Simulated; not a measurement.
Structure: InGa3N4, ordered on the zincblende lattice (P-4m2) with 8 atoms a cell, at its r2SCAN minimum. The symmetry is P-4m2 (No. 115, tetragonal); a = 3.258 Å, c = 9.301 Å in the conventional setting, 12.34 Å³ an atom. Ga is surrounded by 4 N at 1.96 Å; N is surrounded by 4 Ga at 1.96 Å; N is surrounded by 2 Ga at 1.96 Å and 2 In at 2.13 Å; In is surrounded by 4 N at 2.13 Å.

```
Ga N In
1.0
     3.25766    0.00000    0.00000
     0.00000    3.25766    0.00000
     0.00000    0.00000    9.30063
Ga N In
3 4 1
Direct
  0.00000 0.00000 0.76452
  0.50000 0.50000 0.00000
  0.00000 0.00000 0.23548
  0.00000 0.50000 0.88237
  0.50000 0.00000 0.11763
  0.00000 0.50000 0.35204
  0.50000 0.00000 0.64796
  0.50000 0.50000 0.50000
```

4 runs of a PAW code on this cell differ in the functional (and in the settings that go with it). Levels are in eV from each run's valence top; v1 is the last filled band, c1 the first empty one.

Run A, mean stress -0.5 GPa (compression positive):
```tsv
point	v2	v1	c1	c2
Γ	0.00	0.00	2.03	4.35
X	-1.04	-0.47	5.05	5.29
M	-2.83	-2.63	4.18	4.18
Z	-0.31	-0.31	3.29	3.92
```

Run B, mean stress -0.7 GPa (compression positive):
```tsv
point	v2	v1	c1	c2
Γ	0.00	0.00	2.72	5.08
X	-1.05	-0.49	5.78	6.03
M	-2.84	-2.65	4.91	4.91
Z	-0.31	-0.31	4.01	4.64
```

Run C, mean stress 0.0 GPa (compression positive):
```tsv
point	v2	v1	c1	c2
Γ	0.00	0.00	1.24	3.68
X	-1.01	-0.43	4.23	4.42
M	-2.71	-2.50	3.53	3.53
Z	-0.29	-0.29	2.54	3.13
```

Run D, mean stress +5.5 GPa (compression positive):
```tsv
point	v2	v1	c1	c2
Γ	0.00	0.00	0.89	3.27
X	-0.98	-0.42	3.75	3.94
M	-2.64	-2.43	3.13	3.13
Z	-0.28	-0.28	2.22	2.72
```

Q: Match the runs to PBE, r2SCAN, HSE06, PBE0.

A: A is HSE06, B is PBE0, C is r2SCAN, D is PBE. In order of the gap: PBE 0.89, r2SCAN 1.24, HSE06 2.03, PBE0 2.72 eV. The stress vanishes for r2SCAN, which relaxed the cell.

Spin-unpolarised throughout. Whether this structure exists isn't addressed.

Spin-orbit coupling is left out, which matters wherever the heavy atoms make up the band edges.

The program warns that its thresholds are loose for a hybrid's stress.

The meshes of the hybrids are coarse, so their gaps aren't converged to the digits shown.

Wall times with 8 atoms in the input: PBE band structure, 10 s; r2SCAN single point, 13 s; PBE relaxation, 43 s; PBE0 single point, 54 s; HSE06 single point, 54 s; r2SCAN relaxation, 57 s. They ran on 4 threads of Arm Neoverse V1. Launch command: `dft run input.yaml --threads 4 --pin off --max-ram 6451MiB --backend cpu --events-out ev --progress --plain --runs-dir out`. The times give a sense of scale, and aren't a controlled comparison. The hosts were shared, and the program was a development build.
